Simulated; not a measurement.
LaTe (rocksalt structure)

**The experiment.** The Crystallography Open Database holds a cell as deposited of cubic LaTe (space group Fm-3m), temperature not stated (1966): a = 6.429 Å, 33.22 Å³/atom.

Level of theory: DFT, PBE, scalar-relativistic, no spin polarisation; plane waves to 420 eV with PAW datasets, 10×10×10 k-mesh, Gaussian smearing of 0.05 eV. The datasets are the program's generated set soft_2.

```
La Te
1.0
     0.00000    3.24365    3.24365
     3.24365    0.00000    3.24365
     3.24365    3.24365    0.00000
La Te
1 1
Cartesian
  3.2437 3.2437 3.2437
  0.0000 0.0000 0.0000
```

The start was a prototype's sites filled with these elements; the Crystallography Open Database holds the compound in this structure.

The geometry was relaxed with PBE and stays fixed; the gap of the first row includes a band path, the others are on their meshes. A negative pressure means that the level wants a smaller cell.

```csv
level,k-mesh,gap (eV),P (GPa),f electrons (Löwdin),rough cost (core-min)
PBE,10×10×10,metal,0.0,0.24,–
```

**Question.** What do the gap and the pressure become under PBEsol (10×10×10)?

**Answer.** Gap zero (metallic), pressure -2.5 GPa; cost about 9 core-seconds.

**Question.** And under PBE with spin–orbit coupling (10×10×10): gap, pressure?

**Answer.** Gap zero (metallic), pressure 0.0 GPa; cost roughly 80 core-seconds.

**Question.** What do the gap and the pressure become under r²SCAN (10×10×10, 500 eV)?

**Answer.** Gap zero (metallic), pressure 0.2 GPa; cost of the order of 24 core-seconds.

**Question.** Give the gap and the pressure for LDA (10×10×10).

**Answer.** Gap zero (metallic), pressure -3.8 GPa; cost about 9 core-seconds.

**Why the levels differ.**

To first order a pressure P at this geometry moves the equilibrium volume by ΔV/V ≈ P/B0, with B0 = 55 GPa from PBE's equation of state: r²SCAN 0.20/54.8 = +0.4 %, about 34.2 Å³/atom; PBEsol −2.51/54.8 = −4.6 %, about 32.6 Å³/atom; LDA −3.79/54.8 = −6.9 %, about 31.8 Å³/atom (from 34.13). These are estimates, not relaxations, and those over 6 % overshoot where the cell shrinks, since it stiffens.

The database's cell has 33.22 Å³/atom; among these estimates PBEsol comes closest.

The pressures rise from LDA over PBEsol to PBE. The gradient terms favour an uneven density and so weaken the binding; PBEsol's are smaller than PBE's, and LDA has none.

**Against experiment.** PBE gives 6.487 Å and 34.13 Å³/atom, +2.7 % in volume (+0.9 % in length) from the database's cell. PBE usually overestimates volumes by a few per cent.

The cell is a metal with an odd number of electrons, and spin polarisation wasn't tried.

Pressures are a third of the stress tensor's trace; costs are rough, on shared cores (Arm Neoverse N1).

LaTe is metallic at every level, as expected from its electron count. Te takes two of lanthanum's three valence electrons to fill its 5p shell, and the third enters a conduction band of mainly La 5d character. With one such electron per primitive cell, a band description without spin polarisation must leave a band partly filled, so the agreement among functionals on the missing gap is no independent test of them. The f population of 0.24 is far from a localised 4f¹ configuration and probably reflects hybridisation tails and the projection, which fits trivalent La with an essentially empty 4f shell.

Spin–orbit coupling leaves the pressure unchanged at the precision given. This is plausible because its largest valence effect, the splitting of Te 5p, falls within filled bands and largely cancels in the total energy. The choice of functional therefore matters far more for the cell size. Thermal expansion and zero-point motion are missing from the static volumes, and including them would probably bring PBEsol closer to the measured cell and take PBE further from it.
